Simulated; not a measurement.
The elements of this relaxed trial crystal are hidden behind letters.

```
lattice vectors (Å)
   3.9241    0.0000    0.0000
   0.0000    3.9241    0.0000
   0.0000    0.0000   17.0044
fractional positions
X 0.0000 0.0000 0.6537
X 0.5000 0.5000 0.8267
X 0.0000 0.0000 0.0000
X 0.5000 0.5000 0.1733
X 0.0000 0.0000 0.3463
Z 0.5000 0.5000 0.5000
Q 0.5000 0.0000 0.7401
Q 0.0000 0.5000 0.9134
Q 0.5000 0.0000 0.0866
Q 0.0000 0.5000 0.2599
Q 0.5000 0.0000 0.4339
Q 0.0000 0.5000 0.5661
```

These are results of DFT PBE, scalar-relativistic, plane waves, PAW, not measurements. Plane waves to 420 eV, an 8×8×2 mesh through Γ for the 12-atom cell and 0.02 eV Gaussian smearing; no spin polarisation.

```
Space group                               : P-4m2 (No. 115)
Conventional cell                         : a = 3.924 Å, c = 17.004 Å
Volume per atom                           : 21.82 Å³
Density                                   : 3.77 g/cm³
Formation energy                          : −0.303 eV/atom
Gap on the 8×8×2 mesh of the 12-atom cell : 0.91 eV
```

Energies are uncorrected and count from the elements' standard states at the same level.

Task: X is a p-block element of period 3, Z is a p-block element of period 2 and Q is a p-block element of period 4. Which elements are they?

Result: X = Al, Z = B, Q = As, so the formula is Al5BAs6. Density times volume gives a mean mass of 3.77 × 21.82/1.6605 = 49.5 u per atom, and this set has 49.6 u. Around Al on a site of symmetry 2mm lie 4 As at 2.45–2.46 Å; B has 4 As at 2.26 Å; As on its first site is surrounded by 4 Al at 2.45 Å; 4 more sites not described. Other sets within the hints have nearly the same mass, so mass alone doesn't settle it; this one was computed.

Kohn–Sham gaps at this level usually fall short of measured ones. Symmetry constrained the relaxation, so the result can be a saddle point. Another cell of Al5BAs6 relaxed alike, in P31m, lies 39 meV/atom lower, so this cell isn't the stable form at this level.

Wall-clock times with 12 atoms in the input, where recorded: PBE single point, 6.2 s; PBE cell relaxation (3 runs), 50 s to 3.8 min each. They ran on one thread of Intel Xeon Platinum 8488C (Sapphire Rapids). Launch command: `dft run input.yaml --threads 1 --pin off --max-ram 2560MiB --backend cpu --events-out ev --progress --plain --runs-dir out`. This isn't a like-for-like benchmark. The hosts were shared, so the times are rough. The program was a development build.
